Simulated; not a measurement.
**Mn, beta-Sn type: geometry optimisation**

Computed with DFT, PBE, plane waves (420 eV) with PAW, scalar-relativistic.

k-point mesh 14×14×10, Fermi-Dirac smearing 0.05 eV, starting moments 3.00 ×2 μB. Cell and atoms relax.

Starting structure:

```yaml
crystal:
  lattice:
    - [-2.2438589898, 2.2438589898, 1.2251470084]
    - [2.2438589898, -2.2438589898, 1.2251470084]
    - [2.2438589898, 2.2438589898, -1.2251470084]
  atoms:
    - { symbol: Mn, position: [0.0, 0.0, 0.0], spin: 3.0 }
    - { symbol: Mn, position: [0.75, 0.25, 0.5], spin: 3.0 }
hamiltonian:
  xc: pbe
  pseudopotentials:
    kind: paw
    paw:
      Mn: "pseudopotentials/Mn.paw"
basis:
  ecutwfc: 420
  fft_grid_basis: typed
kpoints:
  mp_grid: { grid: [14, 14, 10], shift: [0, 0, 0] }
magnetization:
  spin_polarized: true
scf:
  occupations: { method: fermi_dirac, width: 0.05 }
relax:
  max_steps: 60
  f_tol: 0.01
  cell: {}
output:
  write_density: true
  write_potential: true
  elf: true
  volumetric_format: npy
```

What cell does the relaxation end in?

Fddd (spin ignored) with a = 2.399 Å, b = 4.559 Å, c = 7.984 Å; 10.92 Å³ per atom against 12.34 at the start (-11.5 %).

The cell has left the beta-Sn structure type; it ends in Fddd.

How much energy does the relaxation gain?

517.7 meV per atom.

The k-point mesh keeps fewer symmetry operations than the starting structure has, so the cell can leave it.

Which magnetic state does it end in?

ferromagnetic, net 0.53 μB per atom; moments 0.52 ×2 μB.

The PBE relaxation behind this (2 atoms in its input) took 21 min of wall time on one thread of Intel Xeon Platinum 8259CL (Skylake/Cascade Lake). Command: `dft run input.yaml --threads 1 --pin off --max-ram 3584MiB --backend cpu --events-out ev --progress --plain --runs-dir out`. The host was shared, so the time is rough. The program was a development build.
